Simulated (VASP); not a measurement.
Ti2C:

```xyz
12
Lattice="0.0000 4.2850 4.2850 4.2850 0.0000 4.2850 4.2850 4.2850 0.0000" Properties=species:S:1:pos:R:3 pbc="T T T"
Ti    7.5759    7.5759    7.5759
Ti    5.2791    7.5759    5.2791
Ti    5.2791    5.2791    7.5759
Ti    5.4334    5.4334    3.1366
Ti    5.4334    3.1366    5.4334
Ti    7.5759    5.2791    5.2791
Ti    3.1366    3.1366    3.1366
Ti    3.1366    5.4334    5.4334
C     3.2138    1.0713    3.2138
C     3.2138    3.2138    1.0713
C     1.0713    3.2138    3.2138
C     1.0713    1.0713    1.0713
```

The cell was built by a generator and needn't be a form met in nature.

| Quantity | Value |
| --- | --- |
| Program | VASP 6.6.1 |
| Task | relaxation of cell and atoms |
| Functional | PBE |
| Potentials or basis | VASP PAW PBE potentials, release 64 (Ti_sv, C) |
| Cutoff | 520 eV |
| k mesh | 4 × 4 × 4 |
| Occupations | gaussian, width 0.15 eV |
| Spin | no spin polarisation |

At the start: pressure 9.0 GPa; volume 13.11 Å³/atom.

Where does the relaxation end?

Over 7 steps the energy falls by 26.7 meV/atom and the volume is 13.43 Å³/atom (+2.4 %); space group Fd-3m (No. 227, to 0.05 Å).

The path:
```csv
step,energy change (eV),largest force (eV/Å),pressure (GPa),volume (Å³)
1,0.0000,1.3823,9.00,157.36
2,0.4578,1.2296,-14.27,174.74
3,-0.2989,0.1973,-0.56,163.67
4,-0.2984,0.1251,-1.82,163.87
5,-0.3085,0.2612,1.51,160.66
6,-0.3124,0.2218,0.57,161.77
7,-0.3209,0.0116,-0.05,161.13
```

Final structure:
```cif
data_structure
_symmetry_space_group_name_H-M 'P 1'
_symmetry_Int_Tables_number 1
_cell_length_a 6.1079
_cell_length_b 6.1079
_cell_length_c 6.1079
_cell_angle_alpha 60.000
_cell_angle_beta 60.000
_cell_angle_gamma 60.000
_cell_volume 161.13
loop_
_atom_site_label
_atom_site_type_symbol
_atom_site_fract_x
_atom_site_fract_y
_atom_site_fract_z
_atom_site_occupancy
Ti1 Ti 0.88120 0.88120 0.88120 1
Ti2 Ti 0.88120 0.35641 0.88120 1
Ti3 Ti 0.88120 0.88120 0.35641 1
Ti4 Ti 0.36880 0.36880 0.89359 1
Ti5 Ti 0.36880 0.89359 0.36880 1
Ti6 Ti 0.35641 0.88120 0.88120 1
Ti7 Ti 0.36880 0.36880 0.36880 1
Ti8 Ti 0.89359 0.36880 0.36880 1
C1 C 0.12500 0.62500 0.12500 1
C2 C 0.12500 0.12500 0.62500 1
C3 C 0.62500 0.12500 0.12500 1
C4 C 0.12500 0.12500 0.12500 1
```

The PBE cell relaxation behind this (12 atoms in its input) took 3.9 min of wall time on 2 MPI ranks of AMD EPYC 9R45 (Zen 5). Launch command: `mpirun -np 2 vasp_std > vasp.out`. The host was shared with other jobs.
